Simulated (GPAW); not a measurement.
Crystal: Ga.

```xyz
1
Lattice="2.7165 0.0000 0.0000 0.0000 2.7165 0.0000 0.0000 0.0000 2.7165" Properties=species:S:1:pos:R:3 pbc="T T T"
Ga    0.0000    0.0000    0.0000
```

The cell was built by a generator and needn't be a form met in nature.

- Program: GPAW 26.7.0
- Task: relaxation of cell and atoms
- Functional: RPBE
- Dispersion: D4
- Potentials or basis: the program's PAW data sets (release 1.2.1) made for this functional
- Cutoff: 600 eV
- Basis: pw
- k mesh: 10 × 10 × 10
- Occupations: fermi-dirac, width 0.05 eV
- Spin: no spin polarisation

At the start: pressure -4.4 GPa; volume 20.05 Å³/atom.

Question: How do energy, volume and symmetry change on relaxing?

Answer: Over 5 steps the energy falls by 26.0 meV/atom and the volume is 18.43 Å³/atom (-8.1 %); space group Pm-3m (No. 221, to 0.05 Å).

The path:
| step | energy change (eV) | largest force (eV/Å) | pressure (GPa) | volume (Å³) |
| --- | --- | --- | --- | --- |
| 1 | 0.0000 | 0.0000 | -4.39 | 20.05 |
| 2 | -0.0119 | 0.0000 | -3.51 | 19.58 |
| 3 | -0.0237 | 0.0000 | 1.76 | 18.00 |
| 4 | -0.0259 | 0.0000 | -0.19 | 18.48 |
| 5 | -0.0260 | 0.0000 | -0.01 | 18.43 |

Final structure:
```cif
data_structure
_symmetry_space_group_name_H-M 'P 1'
_symmetry_Int_Tables_number 1
_cell_length_a 2.6415
_cell_length_b 2.6415
_cell_length_c 2.6415
_cell_angle_alpha 90.000
_cell_angle_beta 90.000
_cell_angle_gamma 90.000
_cell_volume 18.43
loop_
_atom_site_label
_atom_site_type_symbol
_atom_site_fract_x
_atom_site_fract_y
_atom_site_fract_z
_atom_site_occupancy
Ga1 Ga 0.00000 0.00000 0.00000 1
```

Caveat: the real-space grid changes only in steps as the cell moves; pairwise dispersion overbinds metals, which lowers pressure and volume.

Timing: the RPBE+D4 cell relaxation behind this took 13 s on one thread of Intel Xeon 6975P-C (Granite Rapids). The host was shared with other jobs.
